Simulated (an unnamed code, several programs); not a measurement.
K2Se (antifluorite), relaxed with PBE in the unnamed code (plane waves, PAW): space group Fm-3m (No. 225), cubic; a = 7.744 Å in the conventional setting, 38.70 Å³ an atom. Se has 8 K at 3.35 Å; K has 4 Se at 3.35 Å. The cell was then scaled with its shape and fractional coordinates held. The values are computed, spin-unpolarised, and not measurements.

```tsv
V (Å³/atom)	E (meV/atom)
36.379	7.95
37.540	1.94
38.701	0.00
41.023	6.02
```

(1) Pass a cubic E = c₀ + c₁u + c₂u² + c₃u³, with u = V − 38.411 Å³, through these points.

(2) Where is the minimum, and what bulk modulus follows?

(3) Predict the energy and the pressure at the withheld volume, 39.862 Å³.

Answers

(1) c₀ = 0.13, c₁ = -0.851, c₂ = 1.349, c₃ = -0.0615 (meV and Å³).

(2) dE/du = 0 at u = +0.322, so V₀ = 38.73 Å³. B = V₀ d²E/dV² = 38.73 × (2c₂ + 6c₃u) = 38.73 × 2.579 = 100 meV/Å³, and 1 meV/Å³ is 0.16022 GPa: 16 GPa. A third-order Birch-Murnaghan fit to all five points gives 38.74 Å³ and 16 GPa.

(3) With u = +1.451: E ≈ 1.55 meV and P = −dE/dV ≈ -0.43 GPa. The run gives 1.53 meV and, from its stress, -0.43 GPa.

Time and hardware: 5 of the runs behind this (PBE single point; inputs of 3 atoms) needed 0.77 to 0.9 s of wall time each (median 0.87 s), on 2 threads of Intel Xeon Platinum 8488C (Sapphire Rapids). The hosts were shared, and the unnamed code was a development build.
